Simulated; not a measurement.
All numbers below come from DFT PBE, scalar-relativistic, plane waves, PAW. Settings: cutoff 420 eV, Γ-centred meshes spaced at most about 0.3 Å⁻¹ (2π included), Gaussian smearing. No spin polarisation.

Each guess is relaxed in cell and atoms at zero pressure, on a coarse mesh first where it starts far from rest and then on a converged one. The steps can't lower the symmetry of the start, but it can rise. Energies are static (0 K, no zero-point motion).

Two unrelaxed guesses for Ga₃BAs₄:

Guess 1.

```
CELL_PARAMETERS angstrom
-2.70788 2.70788 5.41576
2.70788 -2.70788 5.41576
2.70788 2.70788 -5.41576
ATOMIC_POSITIONS crystal
Ga 0.00000 0.00000 0.00000
Ga 0.25000 0.75000 0.50000
Ga 0.75000 0.25000 0.50000
B 0.50000 0.50000 0.00000
As 0.62500 0.62500 0.50000
As 0.12500 0.12500 0.50000
As 0.87500 0.37500 0.00000
As 0.37500 0.87500 0.00000
```

Guess 2.

```
CELL_PARAMETERS angstrom
5.41576 0.00000 0.00000
0.00000 5.41576 0.00000
0.00000 0.00000 5.41576
ATOMIC_POSITIONS crystal
Ga 0.50000 0.00000 0.50000
Ga 0.50000 0.50000 0.00000
Ga 0.00000 0.50000 0.50000
B 0.00000 0.00000 0.00000
As 0.25000 0.75000 0.75000
As 0.25000 0.25000 0.25000
As 0.75000 0.75000 0.25000
As 0.75000 0.25000 0.75000
```

Question: Which guess leads to the lower structure, and by how much?

Answer: Guess 1 ends lower, by 41 meV/atom. Guess 1: I-42m at 19.9 Å³/atom → I-42m at 20.8 Å³/atom; Guess 2: P-43m at 19.9 Å³/atom → P-43m at 20.9 Å³/atom. Counting As atoms around B and Ga (those within 1.25 times the shortest such distance or 1.15 times the sum of covalent radii), the end of guess 1 and the end of guess 2 both have Ga 4, B 4. End of guess 1. Conventional cell: a = 5.517 Å, c = 10.951 Å. Ga on a site of symmetry -42m has 4 As at 2.52 Å; around B lie 4 As at 2.13 Å; around As lie 1 B at 2.13 Å and 3 Ga at 2.46–2.52 Å; 1 more site not described. End of guess 2. Conventional cell: a = 5.512 Å. Ga has 4 As at 2.47 Å; B is surrounded by 4 As at 2.17 Å; As is surrounded by 1 B at 2.17 Å and 3 Ga at 2.47 Å.

Ends held by symmetry can be saddle points.
